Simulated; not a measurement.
All numbers below come from DFT PBE, scalar-relativistic, plane waves, PAW. All cells share a 420 eV cutoff and Γ-centred k meshes spaced about 0.3 Å⁻¹ or finer (0.25 for metals, 2π included). No spin polarisation.

All energies are static (0 K, no zero-point motion).

Two relaxed structures of In7S:

A.

```
CELL_PARAMETERS angstrom
6.61995 0.00000 0.00000
-3.30997 5.73304 0.00000
0.00000 0.00000 5.59304
ATOMIC_POSITIONS crystal
In 0.50001 0.00003 0.00000
In 0.99997 0.49999 0.00000
In 0.50001 0.49999 0.00000
In 0.16217 0.83783 0.50000
In 0.67566 0.83783 0.50000
In 0.16217 0.32434 0.50000
In 0.66667 0.33333 0.50000
S 0.00000 0.00000 0.00000
```

B.

```
CELL_PARAMETERS angstrom
0.00000 4.75660 4.75660
4.75660 0.00000 4.75660
4.75660 4.75660 0.00000
ATOMIC_POSITIONS crystal
In 0.50000 0.50000 0.50000
In 0.00000 0.00000 0.50000
In 0.50000 0.00000 0.50000
In 0.00000 0.50000 0.50000
In 0.50000 0.50000 0.00000
In 0.00000 0.50000 0.00000
In 0.50000 0.00000 0.00000
S 0.00000 0.00000 0.00000
```

**Question.** Which form is favoured at zero pressure, and by what margin per atom?

**Answer.** They are level within the accuracy (under 1 meV/atom apart). A has In and S ordered on hcp sites, space group P-6m2 (No. 187), 26.5 Å³/atom and no gap on its mesh; B has In and S ordered on fcc sites, space group Fm-3m (No. 225), 26.9 Å³/atom and no gap. Counting In atoms around S (those within 1.25 times the shortest such distance or 1.15 times the sum of covalent radii, 1.27 where that leaves under three; the shortest distance is added where it exceeds 1.18 times the sum of covalent radii), A has S 12 from 3.3 Å and B has S 12 from 3.4 Å. In A, In on a site of symmetry mm2 is surrounded by 10 In at 3.31–3.40 Å and 2 S at 3.31 Å; In on a second site of symmetry mm2 is surrounded by 10 In at 3.22–3.40 Å and 2 S at 3.36 Å; S is surrounded by 12 In at 3.31–3.36 Å; 1 more site not described. In B, In on a site of symmetry m-3m is surrounded by 12 In at 3.36 Å; In on a site of symmetry mmm has 10 In at 3.36 Å and 2 S at 3.36 Å; S has 12 In at 3.36 Å. Both come from trial cells of a structure search, whose lowest cell (P-3m1, 28.2 Å³/atom) lies 58 meV/atom below the lower of the two.

The k mesh leaves some 4 meV/atom of noise in the energy of each metallic cell. Cells relaxed within their symmetry can be saddle points. Some candidate types were left out of the draw beforehand, so a known form may be missing.

Run times: 3 of the runs behind this (PBE cell relaxation; inputs of 8 to 16 atoms) took 18 s to 6.7 min of wall time each, on one thread of Intel Xeon 6975P-C (Granite Rapids). Launch command: `dft run input.yaml --threads 1 --pin off --max-ram 2560MiB --backend cpu --events-out ev --progress --plain --runs-dir out`. The hosts were shared, and the program was a development build.
